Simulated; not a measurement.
# Cs2AgInCl6: the cell at several levels of theory

The task here is to estimate one member of a computed series from the others.

The runs shown are made with an electronic-structure code. PAW datasets, plane waves, zero pressure. The calculation is spin-unpolarised, and the structure need not be a phase that has been made.

**The cell**

This is the cell as the run starts from it, not yet at rest; its lengths are not the crystal's.

The symmetry is Fm-3m (No. 225, cubic); a = 9.705 Å in the conventional setting, 22.85 Å³ an atom. Cs has 12 Cl at 3.43 Å; Ag has 6 Cl at 2.45 Å; In has 6 Cl at 2.40 Å; Cl has 1 In at 2.40 Å and 1 Ag at 2.45 Å and 4 Cs at 3.43 Å.

Coordinates:

```cif
data_structure
_symmetry_space_group_name_H-M 'Fm-3m'
_symmetry_Int_Tables_number 225
_cell_length_a 9.7046
_cell_length_b 9.7046
_cell_length_c 9.7046
_cell_angle_alpha 90.000
_cell_angle_beta 90.000
_cell_angle_gamma 90.000
_cell_volume 913.96
loop_
_atom_site_label
_atom_site_type_symbol
_atom_site_symmetry_multiplicity
_atom_site_Wyckoff_symbol
_atom_site_fract_x
_atom_site_fract_y
_atom_site_fract_z
_atom_site_occupancy
Cs1 Cs 8 c 0.25000 0.75000 0.75000 1
Ag1 Ag 4 a 0.00000 0.00000 0.00000 1
In1 In 4 b 0.50000 0.00000 0.00000 1
Cl1 Cl 24 e 0.74767 0.00000 0.00000 1
```

Set-up of the first run:

Contents of input.yaml:

```yaml
crystal:
  lattice:
    - [0.0, 4.85228629, 4.85228629]
    - [4.85228629, 0.0, 4.85228629]
    - [4.85228629, 4.85228629, 0.0]
  atoms:
    - { symbol: Cs, position: [0.25, 0.25, 0.25] }
    - { symbol: Cs, position: [0.75, 0.75, 0.75] }
    - { symbol: Ag, position: [0.0, 0.0, 0.0] }
    - { symbol: In, position: [0.5, 0.5, 0.5] }
    - { symbol: Cl, position: [0.2523261535, 0.7476738465, 0.7476738465] }
    - { symbol: Cl, position: [0.2523261535, 0.7476738465, 0.2523261535] }
    - { symbol: Cl, position: [0.7476738465, 0.2523261535, 0.7476738465] }
    - { symbol: Cl, position: [0.7476738465, 0.2523261535, 0.2523261535] }
    - { symbol: Cl, position: [0.7476738465, 0.7476738465, 0.2523261535] }
    - { symbol: Cl, position: [0.2523261535, 0.2523261535, 0.7476738465] }
kpoints:
  mp_grid: { grid: [4, 4, 4] }
hamiltonian:
  xc: pbe
scf:
  occupations: { method: fermi_dirac, width: 0.02 }
relax:
  f_tol: 0.005
  cell: {}
```

The run is started by

```bash
> dft run input.yaml --threads 4 --pin off --max-ram 7372MiB --backend cpu --events-out ev --progress --plain --runs-dir out
```

Steps of the session up to this table: Relaxation with PBE; Relaxing with r2SCAN; PBEsol: cell and atoms; Relaxing with LDA.

One of the session's tables, all rows but one given; the rest of the session is left out.

```
 level   a (Å)  volume (Å³/atom)
   PBE  10.663            30.309
r2SCAN  10.518            29.088
PBEsol       ?                 ?
   LDA  10.193            26.477
```

Q: Estimate the row for PBEsol from the others.

The run gave: a (Å): 10.384; volume (Å³/atom): 27.992. In the column «a (Å)» it lies between LDA (10.193) and r2SCAN (10.518).

From the start to the first minimum the volume moved by +32.6 %. LDA gives the smallest cell and PBE the largest; they differ by 14.5 % in volume, a mean of 4.6 % in length.

Wall-clock times with 10 atoms in the input: PBEsol relaxation, 13 s; LDA relaxation, 19 s; PBE relaxation, 19 s; r2SCAN relaxation, 28 s. They ran on 4 threads of Intel Xeon Platinum 8488C (Sapphire Rapids). This isn't a like-for-like benchmark. The hosts were shared with other jobs. The program was a development build.
